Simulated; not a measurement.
AlB2As3 as one 6-atom ordering (Imm2) on the zincblende lattice at its r2SCAN geometry, run at 2 levels of theory. Note: simulated data, non-magnetic, for a generated structure that need not be the stable one.

The r2SCAN input:
```yaml
crystal:
  lattice:
    - [-1.779427215, 5.3940845811, 2.5783472664]
    - [1.779427215, -5.3940845811, 2.5783472664]
    - [1.779427215, 5.3940845811, -2.5783472664]
  atoms:
    - { symbol: B, position: [0.6743938159, 1.0028385025, 0.6715553134] }
    - { symbol: As, position: [0.4589646617, 0.2746118485, 0.1843528132] }
    - { symbol: B, position: [0.3312831892, 0.0028385025, 0.3284446866] }
    - { symbol: As, position: [0.0902590353, 0.2746118485, 0.8156471868] }
    - { symbol: Al, position: [0.0005073795, 0.0005073795, 0.0] }
    - { symbol: As, position: [0.6945919185, 0.1945919185, 0.5] }
kpoints:
  mp_grid: { grid: [8, 8, 8] }
  band_path:
    path:
      - [0.0, 0.0, 0.0]
      - [0.5, -0.5, 0.5]
      - [0.2772060168, -0.2772060168, 0.7227939832]
      - [-0.2772060168, 0.2772060168, 0.2772060168]
      - [0.3071198851, 0.3071198851, -0.3071198851]
      - [0.6928801149, -0.3071198851, 0.3071198851]
      - [0.0, 0.5, 0.0]
      - [0.25, 0.25, 0.25]
      - [0.5, 0.0, 0.0]
      - [0.0, 0.0, 0.5]
    npoints: 1
hamiltonian:
  xc: r2scan
scf:
  occupations: { method: fixed }
  n_extra_bands: 5
output:
  forces: true
  stress: true
  eigenvalues: true
```

Main results, then, where recorded, the levels near the gap in eV from the Fermi energy (columns number the bands from 0), one row a point of the path (Γ, X, F₀, Σ₀, Λ₀, G₀, R, W, S, T):
```
Crystal: 6 atoms, lattice volume = 98.992 Å³
Symmetry: 4 space group operations
Space group: Imm2 (ITA 44)
```
```
Basis set: ecut = 500 eV, 2537 PW (Γ), FFT grids on a1+a2, a2+a3, a3
k-points: 95 of 512 (time reversal used)
SCF 1 converged in 7 iterations: F = -15447.963006 eV  dr2 = 1.85e-8
Free energy (F): -15447.963006 eV
Fermi energy:    9.598702 eV
--- Forces (eV/Å), atoms counted from 1 ---
  atom   1  B       0.00000      0.00104      0.00074
  atom   2  As      0.00000    -0.00064      0.00015
  atom   3  B       0.00000    -0.00104      0.00074
  atom   4  As      0.00000      0.00064      0.00015
  atom   5  Al      0.00000      0.00000      0.00160
  atom   6  As      0.00000      0.00000    -0.00333
--- Stress (GPa, compression-positive) ---
        0.016775       0.000000       0.000000
        0.000000       0.000246       0.000000
        0.000000       0.000000      -0.000380
  P = ⅓ Tr σ = 0.0055 GPa (0.055 kbar)
```
```tsv
band_24	band_25	band_26	band_27	band_28	band_29
-0.578	-0.538	0.000	1.652	2.101	2.861
-2.390	-1.630	-0.258	0.913	1.294	2.847
-3.778	-3.297	-2.377	1.085	1.682	2.082
-3.778	-3.297	-2.377	1.085	1.682	2.082
-1.961	-1.773	-0.617	1.086	1.741	2.570
-1.961	-1.773	-0.617	1.086	1.741	2.570
-3.760	-2.081	-1.858	1.864	3.485	3.703
-3.418	-2.530	-2.461	2.661	2.909	3.587
-2.751	-1.792	-0.743	1.563	2.144	3.244
-3.928	-3.027	-2.961	0.815	1.398	3.335
```

The r2SCAN gap is indirect, 0.82 eV (Γ to T), below the direct gap of 1.17 eV at X.

PBE0. Against the first input these blocks differ (the band path and keys that only write files left aside):
```yaml
kpoints:
  mp_grid: { grid: [6, 6, 6] }
hamiltonian:
  xc: pbe0
```

```
Basis set: ecut = 420 eV, 1943 PW (Γ), FFT grids on a1+a2, a2+a3, a3
k-points: 46 of 216 (time reversal used)
SCF 1 stopped early in 4 iterations: F = -15417.907894 eV  dr2 = 2.56e-5
SCF 2 stopped early in 7 iterations: F = -15422.486356 eV  dr2 = 2.41e-6
hybrid outer 1: dexx = +2.363e-2 eV, tail = 1.84e-4 eV
SCF 3 converged in 6 iterations: F = -15422.487148 eV  dr2 = 7.59e-10
hybrid outer 2: dexx = +3.785e-6 eV, tail = 8.96e-8 eV, Δε = 2.78e-3 eV, ΔF = 2.92e-3 eV/Å
SCF 4 converged in 2 iterations: F = -15422.487148 eV  dr2 = 7.31e-11
hybrid outer 3: dexx = +5.405e-10 eV, tail = 2.35e-10 eV, Δε = 3.30e-5 eV, ΔF = 5.85e-5 eV/Å
Free energy (F): -15422.487148 eV
Fermi energy:    9.023278 eV
--- Forces (eV/Å), atoms counted from 1 ---
  atom   1  B       0.00000      0.00120    -0.02775
  atom   2  As      0.00000      0.05710      0.06748
  atom   3  B       0.00000    -0.00120    -0.02775
  atom   4  As      0.00000    -0.05710      0.06748
  atom   5  Al      0.00000      0.00000      0.01612
  atom   6  As      0.00000      0.00000    -0.09558
--- Stress (GPa, compression-positive) ---
       -0.793429       0.000000       0.000000
        0.000000      -0.800373       0.000000
        0.000000       0.000000      -0.822142
  P = ⅓ Tr σ = -0.8053 GPa (-8.053 kbar)
```
```tsv
band_24	band_25	band_26	band_27	band_28	band_29
-0.591	-0.546	0.000	2.786	3.246	4.075
-2.486	-1.702	-0.276	1.926	2.363	4.118
-3.971	-3.462	-2.478	2.099	2.723	3.133
-3.971	-3.462	-2.478	2.099	2.723	3.133
-2.038	-1.826	-0.657	2.154	2.877	3.687
-2.038	-1.826	-0.657	2.154	2.877	3.687
-3.967	-2.171	-1.929	2.949	4.587	4.904
-3.590	-2.649	-2.568	3.821	4.006	4.704
-2.889	-1.858	-0.790	2.684	3.281	4.341
-4.132	-3.186	-3.101	1.812	2.424	4.448
```

With PBE0 the valence top lies at Γ and the conduction bottom at T, 1.81 eV higher; the smallest vertical gap, at X, is 2.20 eV. With the atoms held, the mean pressure is -0.8 GPa (compression positive). The stress of a hybrid is loosely converged here.

The hybrids run on coarser meshes, which limits their stresses and small splittings of levels.

Totals of different functionals can't be compared.

The runs are scalar-relativistic, without spin-orbit coupling.

Wall-clock times with 6 atoms in the input: PBE band structure, 17 s; r2SCAN single point, 23 s; r2SCAN relaxation, 83 s; PBE relaxation, 1.8 min; PBE0 single point, 11 min. They ran on 4 threads of AMD EPYC (Zen 3). Launch command: `dft run input.yaml --threads 4 --pin off --max-ram 6451MiB --backend cpu --events-out ev --progress --plain --runs-dir out`. Each time covers all that its run computed. The hosts were shared, and the program was a development build.
